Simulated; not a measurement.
**Rb2S (Fm-3m): how far a G0W0 gap depends on its settings**

How well converged is a G0W0 gap of Rb2S built on the antifluorite prototype?

Code: the unnamed code. G0W0, plane waves. Spin-unpolarised throughout; all numbers are computed.

1 further run of the same task is left out (it didn't finish).

**1. The cell**

The cell was relaxed beforehand with r2SCAN.

It is cubic, Fm-3m (No. 225); conventional cell a = 7.769 Å, 39.08 Å³ an atom. Around S lie 8 Rb at 3.36 Å; around Rb lie 4 S at 3.36 Å.

Coordinates:

```
S Rb
1.0
     0.00000    3.88448    3.88448
     3.88448    0.00000    3.88448
     3.88448    3.88448    0.00000
S Rb
1 2
Direct
  0.00000 0.00000 0.00000
  0.25000 0.25000 0.25000
  0.75000 0.75000 0.75000
```

**2. From HSE06, 60 empty bands, 80 eV**

input.yaml reads:

```yaml
crystal:
  lattice:
    - [0.0, 3.8844790087, 3.8844790087]
    - [3.8844790087, 0.0, 3.8844790087]
    - [3.8844790087, 3.8844790087, 0.0]
  atoms:
    - { symbol: S, position: [0.0, 0.0, 0.0] }
    - { symbol: Rb, position: [0.25, 0.25, 0.25] }
    - { symbol: Rb, position: [0.75, 0.75, 0.75] }
kpoints:
  mp_grid: { grid: [2, 2, 2] }
hamiltonian:
  xc: hse06
scf:
  occupations: { method: fixed }
gw:
  n_empty_bands: 60
  ecut_chi: 80
  qp_bands: [v1, c1]
  qp_kpoints: band_edges
  screening: { model: godby_needs }
```

Run with:

```console
dft run input.yaml --threads 4 --pin off --max-ram 3686MiB --backend cpu --events-out ev --progress --plain --runs-dir out
```

Log:

```text
Warning: RAYON_NUM_THREADS=4 ignored (pool sized by the plan → 4); use --threads N
exact exchange: scf.exx.singularity resolves to wigner_seitz, which cuts the screened interaction at the faces of the exchange supercell's Wigner-Seitz cell, so that each pair interacts once, at the shortest of its separations (the periodic images that this leaves out come, for a point-like exchange hole, to about 0.005 eV on a filled level). The cut falls within the interaction's reach, and what an exchange supercell this small leaves in the energy, the band gaps and, where it is computed, the pressure is not bounded here. The exchange supercell (the smallest cell that an SCF of this deck is solved on times the 2×2×2 mesh of the exchange sum) has its nearest image at L = 10.99 Å, 2.28 times the interaction's range 1/ω = 4.81 Å. A denser mesh of the exchange sum (kpoints.mp_grid; where a k-mesh is refused, the cell repeated along its short axes), shrinks what is left. The k-mesh (kpoints.mp_grid) can leave an error of its own, as it does under a semilocal functional: two runs of this structure under PBE, one on that k-mesh and one on a denser one or on the cell repeated (per cell), show about how large it is in the energy; in a metal the hybrid's can be larger than they show. Converge the k-mesh under the hybrid itself. See scf.exx.q_mesh
Engine: dft, aarch64-unknown-linux-gnu
Pseudopotentials: kind: paw
Pseudopotential: S, paw, valence charge 6, recommended cutoff 420 eV (normal), S.paw
Pseudopotential: Rb, paw, valence charge 9, recommended cutoff 420 eV (normal), Rb.paw
Functional definition: HSE06
  parameter a = 0.25
  parameter omega = 0.11/bohr
  exchange = pbe_x - a*pbe_x_sr(omega) + a*exact_x_sr(omega)
  correlation = pbe_c
davidson cushion auto → on  (no smearing: the cushion is to keep the highest requested band from converging to the state above it; pin scf.eigensolver.cushion to override)
Crystal: 3 atoms, lattice volume = 117.227 Å³
Basis set: ecut = 420 eV, 2277 PW (Γ)
Bands: 16, of which v1, the nominal top of the filled ones, is band 12 counted from 1 (11 counted from 0)
Symmetry: 48 space group operations
Space group: Fm-3m (ITA 225), of the structure as read, at distance tolerance 4.9e-5 Å
k-points: 3 of 8
Non-local potential: S, projectors of the file, l = 0: 2, l = 1: 2, l = 2: 2
Non-local potential: Rb, projectors of the file, l = 0: 3, l = 1: 2, l = 2: 2
PAW form: soft (Blöchl's): semilocal exchange-correlation on the pseudo side does not see the compensation charge
PAW frozen core: S, regenerated for the run's functional, and the local potential with it (the file was generated under x = pbe(κ = 0.804, μ = 0.2195149727645171), c = pbe(β = 0.06672455060314922))
PAW frozen core: Rb, regenerated for the run's functional, and the local potential with it (the file was generated under x = pbe(κ = 0.804, μ = 0.2195149727645171), c = pbe(β = 0.06672455060314922))
PAW one-centre angular grid: S, 110 points (default); XC on 64 Gauss nodes
PAW one-centre angular grid: Rb, 110 points (default); XC on 64 Gauss nodes
Initial density: superposition of atomic densities (neutral atoms: chi_scale 0, normalization atom), corrected by the library's trained network
Initial wavefunctions: pseudopotential atomic-orbital guess
Functional: x = pbe(κ = 0.804, μ = 0.2195149727645171), c = pbe(β = 0.06672455060314922), warm-up for x = pbe(κ = 0.804, μ = 0.2195149727645171) + 0.25 (exact − pbe) at short range (hse, ω = 0.20786987370883472 Å⁻¹), c = pbe(β = 0.06672455060314922); HSE06 as pw.x's `hse` composes it (authors' and Libxc's form: `xc: wpbeh`)
SCF iter   1: F=—  HF=-7439.732253 eV  |F-HF|=—  |Δ(HF+E_count)|=         —  Δρ=1.29e-3  dr2=4.85e-3  ethr=1.77e-3  ⟨swp⟩=10.7  Hψ=236  notcnv=0
preconditioner: auto → none  [insulator: Δε(μ)=2.002 eV  Ē_g=12.198 eV  n_scr=14 (ndim 8)  ℏωp=15.3 eV  f_vac=0.125]
SCF iter   2: F=—  HF=-7439.732505 eV  |F-HF|=—  |Δ(HF+E_count)|=   2.52e-4  Δρ=7.56e-4  dr2=8.14e-4  ethr=2.02e-5  ⟨swp⟩=5.3  Hψ=173  notcnv=0  defer=1
SCF iter   3: F=-7439.732547 eV  HF=-7439.732452 eV  |F-HF|=9.46e-5  |Δ(HF+E_count)|=   5.25e-5  Δρ=2.82e-4  dr2=9.37e-5  ethr=3.39e-6  ⟨swp⟩=4.0  Hψ=137  notcnv=0  defer=1
SCF 1 stopped early in 3 iterations: F = -7439.732547 eV  dr2 = 9.37e-5
Initial density: handed on by an earlier stage of this run
Initial wavefunctions: those handed on with the density
Functional: x = pbe(κ = 0.804, μ = 0.2195149727645171) + 0.25 (exact − pbe) at short range (hse, ω = 0.20786987370883472 Å⁻¹), c = pbe(β = 0.06672455060314922); HSE06 as pw.x's `hse` composes it (authors' and Libxc's form: `xc: wpbeh`)
Exchange kernel: α = 0.2500, screened, ω = 0.2079 Å⁻¹, Wigner–Seitz truncation, v(0) = 908.7322 eV·Å³, q-mesh 2×2×2, nearest image of the exchange supercell L = 10.99 Å, pair-density grid 20×20×20, without the augmentation charges, whose exchange is taken in its separable form by FFT convolution over the k-point mesh (sized by the pseudopotential files, 30×30×30 at the most), smooth part of the exact exchange by density-matrix convolution
Frozen-core exchange: fock
SCF iter   1: F=—  HF=-7445.362341 eV  |F-HF|=—  |Δ(HF+E_count)|=         —  Δρ=2.12e-3  dr2=9.44e-3  ethr=3.90e-6  ⟨swp⟩=6.7  Hψ=238  notcnv=0
preconditioner: auto → none  [insulator: Δε(μ)=2.939 eV  Ē_g=13.653 eV  n_scr=14 (ndim 8)  ℏωp=15.3 eV  f_vac=0.129]
SCF iter   2: F=—  HF=-7445.360075 eV  |F-HF|=—  |Δ(HF+E_count)|=   2.27e-3  Δρ=1.13e-3  dr2=1.56e-3  ethr=3.90e-6  ⟨swp⟩=4.0  Hψ=154  notcnv=0
SCF iter   3: F=—  HF=-7445.362861 eV  |F-HF|=—  |Δ(HF+E_count)|=   2.79e-3  Δρ=5.42e-4  dr2=5.06e-4  ethr=3.90e-6  ⟨swp⟩=4.0  Hψ=136  notcnv=0
iter 4 solved again at ethr=1.18e-7 eV; its pass at ethr=2.04e-6 eV (dr2=2.83e-5 eV) is discarded
SCF iter   4: F=—  HF=-7445.362763 eV  |F-HF|=—  |Δ(HF+E_count)|=   9.82e-5  Δρ=1.19e-4  dr2=3.60e-5  ethr=1.18e-7  ⟨swp⟩=2.7  Hψ=232  notcnv=0
SCF iter   5: F=—  HF=-7445.362815 eV  |F-HF|=—  |Δ(HF+E_count)|=   5.15e-5  Δρ=6.57e-5  dr2=1.23e-5  ethr=1.18e-7  ⟨swp⟩=4.0  Hψ=129  notcnv=0
SCF iter   6: F=-7445.362811 eV  HF=-7445.362811 eV  |F-HF|=4.22e-8  |Δ(HF+E_count)|=   3.24e-6  Δρ=1.30e-5  dr2=9.41e-7  ethr=4.78e-8  ⟨swp⟩=3.0  Hψ=128  notcnv=0
SCF 2 stopped early in 6 iterations: F = -7445.362811 eV  dr2 = 9.41e-7
hybrid outer 1: dexx = +3.412e-3 eV, tail = 2.06e-6 eV
Exchange kernel: α = 0.2500, screened, ω = 0.2079 Å⁻¹, Wigner–Seitz truncation, v(0) = 908.7322 eV·Å³, q-mesh 2×2×2, nearest image of the exchange supercell L = 10.99 Å, pair-density grid 20×20×20, without the augmentation charges, whose exchange is taken in its separable form by FFT convolution over the k-point mesh (sized by the pseudopotential files, 30×30×30 at the most), smooth part of the exact exchange by density-matrix convolution
Frozen-core exchange: fock
SCF iter   1: F=—  HF=-7445.362811 eV  |F-HF|=—  |Δ(HF+E_count)|=         —  Δρ=1.03e-5  dr2=6.69e-8  ethr=4.29e-8  ⟨swp⟩=3.3  Hψ=136  notcnv=0
preconditioner: auto → none  [insulator: Δε(μ)=2.916 eV  Ē_g=13.663 eV  n_scr=14 (ndim 8)  ℏωp=15.3 eV  f_vac=0.136]
SCF iter   2: F=-7445.362811 eV  HF=-7445.362811 eV  |F-HF|=3.19e-10  |Δ(HF+E_count)|=   1.91e-8  Δρ=5.29e-6  dr2=1.17e-8  ethr=2.74e-10  ⟨swp⟩=4.0  Hψ=153  notcnv=0
SCF 3 converged in 2 iterations: F = -7445.362811 eV  dr2 = 1.17e-8
hybrid outer 2: dexx = +2.433e-8 eV, tail = 2.80e-8 eV, Δε = 6.23e-4 eV (about 7.33e-5 eV left of the loop's levels)
NSCF: frozen V_eff on 3 k-points
Exchange-term sweep: 0 of 3 (spin, k) points
Exchange-term sweep: 1 of 3 (spin, k) points
Exchange-term sweep: 2 of 3 (spin, k) points
Exchange-term sweep: 3 of 3 (spin, k) points
G₀W₀ screening: q 1/3
G₀W₀ screening: q 2/3
G₀W₀ screening: q 3/3
G₀W₀ self-energy: k 1/3
G₀W₀ self-energy: k 2/3
G₀W₀ self-energy: k 3/3
NSCF: frozen V_eff on 1 k-points
NSCF: frozen V_eff on 1 k-points
hybrid SCF converged: 2 outer / 8 inner (+3 warm-up), last move |dexx| = 2.43e-8 eV, tail = 2.80e-8 eV
Stability not checked: this state was not tested for a lower state beside it, because the functional holds exact exchange (a hybrid, or Hartree-Fock), whose exchange loop this test does not read (fock_operator; see scf.lower_state_search)
Free energy (F): -7445.362811 eV
Frozen-core exchange: fock
Harris-Foulkes:  -7445.362811 eV  (|F-HF|=3.19e-10)
Internal energy: -7445.362811 eV  (E = F + TS)
E sigma→0 (E₀):  -7445.362811 eV
Fermi energy:    2.581445 eV
--- Per-component energies (eV) ---
  E_band       = -206.744558
  E_kinetic    = 493.732250
  E_local      = -1292.398877  (includes V_loc(G=0)·N_el)
  E_nonlocal   = 373.159159
  E_hartree    = 348.131812
  E_xc         = -289.372889
  E_vxc        = -290.984319  (∫ρ·V_xc dr)
  E_exx        = -51.192356  (= α·E_x^exact, valence–valence)
  E_paw        = -5861.158430  (= ΣΔE_a)
  E_vpaw       = -84.132838  (= ΣTr[D̂ρ^β])
  E_aug_tail   = 0.000000  (compensation charges beyond the density's cutoff)
  E_ewald      = -1165.431927
  E_core_change = -0.831553  (= ΣΔE_core)
  E_smearing   = -0.000000  (= −TS)
  E_closure    = -0.000000  (closes the sum)
  Σ components = -7445.362811   (vs F -7445.362811, Δ=0.00e0)
--- Band table (eV) ---
  k-point 0: bands = ["-25.6166", "-25.4934", "-8.7070", "-8.7070", "-8.7070", "-8.3196", "-8.3196", "-8.3196", "-8.0458", "2.2005", "2.2005", "2.2005", "5.4977", "8.3226"]
  k-point 1: bands = ["-25.5537", "-25.5534", "-9.0541", "-8.5718", "-8.5441", "-8.5441", "-8.5205", "-8.5205", "-7.4247", "2.0806", "2.4110", "2.4110", "7.6283", "8.3350"]
  k-point 2: bands = ["-25.5731", "-25.5324", "-9.3503", "-8.8233", "-8.8233", "-8.2538", "-8.2538", "-8.2011", "-7.4271", "1.8061", "2.5814", "2.5814", "6.6950", "8.3890"]
  guard bands above this table: 2 of the run's 16 bands. The solve was not asked for them (output.publish_guard_bands: true or output.eigenvalues: true publishes all)
--- G₀W₀: ω_p = 16.8015 eV, 8 q-points, 60 empty bands' worth ---
  eigenvalues of the whole cell's RPA ε∞ on this k-mesh (on a slab, of 1 + 4πα/V) = 2.7557, 2.7557, 2.7557; static W/v taken at q = 0 is 0.362878
  GN-PPA: 70964/270661 pairs with Re ω̃² < 0 across q-mesh
  bands read: the sum over 72 bands ends inside a degenerate multiplet in 1 slot, whose members it reads at an even weight; the widest, k=0: bands 72 to 73 (counted from 1) at 1/2 each
  gw.qp_kpoints: band_edges: 3 of 3 stored k-points solved, in 1 pass; an edge of the gap read off the rows below is read off those points alone
    ik  band        ε_KS         Σx   Σc(E_QP)       V_xc       Z   E_QP_lin       E_QP  E_QP is
     0    12      2.2005   -16.3618     2.3142   -13.5914  0.8031     1.7420     1.7444  root
     0    13      5.4977    -3.4135    -2.7898    -6.5560  0.8582     5.8513     5.8504  root
     1    12      2.4110   -16.8857     2.3407   -14.1253  0.8031     1.9896     1.9912  root
     1    13      7.6283    -3.4077    -2.7415    -6.4931  0.8530     7.9746     7.9723  root
     2    12      2.5814   -17.2552     2.3471   -14.5114  0.8035     2.1834     2.1847  root
     2    13      6.6950    -2.6571    -2.6822    -5.6679  0.8604     7.0245     7.0237  root
```

Run time: 17 s. Hardware: 4 threads of Arm Neoverse N1, shared host; peak memory 0.54 GiB.

On its 2×2×2 mesh the gap goes from 2.92 eV (HSE06) to 3.67 eV, a shift of +0.75 eV, with 60 empty bands and a screening cutoff of 80 eV. The renormalisation factors Z of the two edge bands lie between 0.80 and 0.86.

**3. From PBE, 15 empty bands, 60 eV**

input.yaml, as its differences from that of step 2:

```diff
@@ -12,3 +12,3 @@
 hamiltonian:
-  xc: hse06
+  xc: pbe
 scf:
@@ -16,6 +16,6 @@
 gw:
-  n_empty_bands: 60
-  ecut_chi: 80
+  n_empty_bands: 15
+  ecut_chi: 60
   qp_bands: [v1, c1]
   qp_kpoints: band_edges
-  screening: { model: godby_needs }
+  screening: { model: contour_deformation }
```

Run with:

```console
dft run input.yaml --threads 4 --pin off --max-ram 3686MiB --backend cpu --events-out ev --progress --plain --runs-dir out
```

Log:

```text
Warning: RAYON_NUM_THREADS=4 ignored (pool sized by the plan → 4); use --threads N
[... 4 set-up lines as earlier in the session ...]
Functional definition: PBE
  parameter kappa = 0.804
  parameter beta = 0.06672455060314922
  exchange = pbe_x(kappa = kappa, mu = beta*pi^2/3)
  correlation = pbe_c(beta = beta)
Crystal: 3 atoms, lattice volume = 117.227 Å³
Basis set: ecut = 420 eV, 2277 PW (Γ)
Bands: 16, of which v1, the nominal top of the filled ones, is band 12 counted from 1 (11 counted from 0)
[... 2 set-up lines as earlier in the session ...]
k-points: 3 of 8
[... 7 set-up lines as earlier in the session ...]
Functional: x = pbe(κ = 0.804, μ = 0.2195149727645171), c = pbe(β = 0.06672455060314922)
SCF iter   1: F=—  HF=-7439.733513 eV  |F-HF|=—  |Δ(HF+E_count)|=         —  Δρ=1.18e-3  dr2=5.25e-3  ethr=1.77e-3  ⟨swp⟩=6.0  Hψ=234  notcnv=0  defer=5
preconditioner: auto → none  [insulator: Δε(μ)=2.006 eV  Ē_g=12.090 eV  n_scr=14 (ndim 8)  ℏωp=15.3 eV  f_vac=0.125  ε∞_Penn≈2.6]
SCF iter   2: F=—  HF=-7439.733333 eV  |F-HF|=—  |Δ(HF+E_count)|=   1.80e-4  Δρ=7.64e-4  dr2=1.02e-3  ethr=2.19e-5  ⟨swp⟩=3.0  Hψ=97  notcnv=0  defer=5
SCF iter   3: F=—  HF=-7439.733238 eV  |F-HF|=—  |Δ(HF+E_count)|=   9.58e-5  Δρ=2.15e-4  dr2=7.91e-5  ethr=4.23e-6  ⟨swp⟩=2.0  Hψ=64  notcnv=0  defer=5
SCF iter   4: F=—  HF=-7439.733384 eV  |F-HF|=—  |Δ(HF+E_count)|=   1.46e-4  Δρ=3.41e-5  dr2=1.67e-6  ethr=3.29e-7  ⟨swp⟩=3.0  Hψ=88  notcnv=0  defer=5
iter 5 did not close the SCF: its close was put off for the readings that it lacked (scf_convergence_deferred on its scf_iter line)
SCF iter   5: F=-7439.733390 eV  HF=-7439.733390 eV  |F-HF|=2.66e-7  |Δ(HF+E_count)|=   6.06e-6  Δρ=7.19e-6  dr2=7.12e-8  ethr=6.95e-9  ⟨swp⟩=2.0  Hψ=83  notcnv=0  defer=5
SCF iter   6: F=-7439.733390 eV  HF=-7439.733390 eV  |F-HF|=5.22e-8  |Δ(HF+E_count)|=   2.94e-7  Δρ=1.94e-6  dr2=4.64e-9  ethr=2.97e-10  ⟨swp⟩=5.0  Hψ=253  notcnv=0
SCF 1 converged in 6 iterations: F = -7439.733390 eV  dr2 = 4.64e-9
NSCF: frozen V_eff on 3 k-points
G₀W₀ screening: q 1/3
G₀W₀ screening: q 2/3
G₀W₀ screening: q 3/3
G₀W₀ self-energy: k 1/3
G₀W₀ self-energy: k 2/3
G₀W₀ self-energy: k 3/3
NSCF: frozen V_eff on 1 k-points
NSCF: frozen V_eff on 1 k-points
SCF converged after 6 iterations
Free energy (F): -7439.733390 eV
Harris-Foulkes:  -7439.733390 eV  (|F-HF|=5.22e-8)
Internal energy: -7439.733390 eV  (E = F + TS)
E sigma→0 (E₀):  -7439.733390 eV
Fermi energy:    3.263603 eV
--- Per-component energies (eV) ---
  E_band       = -172.493560
  E_kinetic    = 493.626615
  E_local      = -1294.039342  (includes V_loc(G=0)·N_el)
  E_nonlocal   = 374.511185
  E_hartree    = 347.875239
  E_xc         = -360.065792
  E_vxc        = -363.581440  (∫ρ·V_xc dr)
  E_paw        = -5836.209368  (= ΣΔE_a)
  E_vpaw       = -78.760739  (= ΣTr[D̂ρ^β])
  E_aug_tail   = -0.000000  (compensation charges beyond the density's cutoff)
  E_ewald      = -1165.431927
  E_smearing   = -0.000000  (= −TS)
  E_closure    = 0.000000  (closes the sum)
  Σ components = -7439.733390   (vs F -7439.733390, Δ=0.00e0)
--- Band table (eV) ---
  k-point 0: bands = ["-23.0594", "-22.9460", "-7.3182", "-7.3182", "-7.3182", "-6.9437", "-6.9437", "-6.9437", "-6.3735", "2.8873", "2.8873", "2.8873", "5.2444", "7.9147", "7.9147", "9.8658"]
  k-point 1: bands = ["-23.0015", "-23.0014", "-7.5195", "-7.1843", "-7.1566", "-7.1566", "-7.1398", "-7.1398", "-5.9102", "2.7562", "3.0974", "3.0974", "7.3641", "7.9625", "8.5719", "8.5719"]
  k-point 2: bands = ["-23.0195", "-22.9820", "-7.8178", "-7.4210", "-7.4210", "-6.8818", "-6.8818", "-6.8304", "-5.9014", "2.4839", "3.2636", "3.2636", "6.4721", "7.9766", "8.9820", "9.0143"]
--- G₀W₀: contour deformation, 5 samples at zero and on the imaginary axis and 1 off it, 8 q-points, 15 empty bands' worth ---
  eigenvalues of the whole cell's RPA ε∞ on this k-mesh (on a slab, of 1 + 4πα/V) = 3.4305, 3.4305, 3.4305; static W/v taken at q = 0 is 0.291502
  gw.qp_kpoints: band_edges: 3 of 3 stored k-points solved, in 1 pass; an edge of the gap read off the rows below is read off those points alone
    ik  band        ε_KS         Σx   Σc(E_QP)       V_xc       Z   E_QP_lin       E_QP  E_QP is
     0    12      2.8873   -16.2651     3.1579   -12.7851  0.7367     2.5614     2.5652  root
     0    13      5.2444    -3.6056    -2.6087    -6.9952  0.8009     6.0466     6.0253  root
     1    12      3.0974   -16.8547     3.1967   -13.3777  0.7381     2.8143     2.8172  root
     1    13      7.3641    -3.8084    -2.5856    -7.2114  0.7765     8.2260     8.1815  root
     2    12      3.2636   -17.2507     3.2052   -13.7920  0.7399     3.0078     3.0101  root
     2    13      6.4721    -2.8667    -2.5137    -6.1471  0.7995     7.2612     7.2389  root
```

Wall time 1.5 s (4 threads of Arm Neoverse N1, shared host); peak memory 0.31 GiB.

With 15 empty bands and 60 eV for the screening, the 2×2×2 mesh shows 1.98 eV for PBE and 3.02 eV for the quasiparticles (+1.04 eV). The renormalisation factors Z of the two edge bands lie between 0.74 and 0.80.

[end of part 1 of 2]
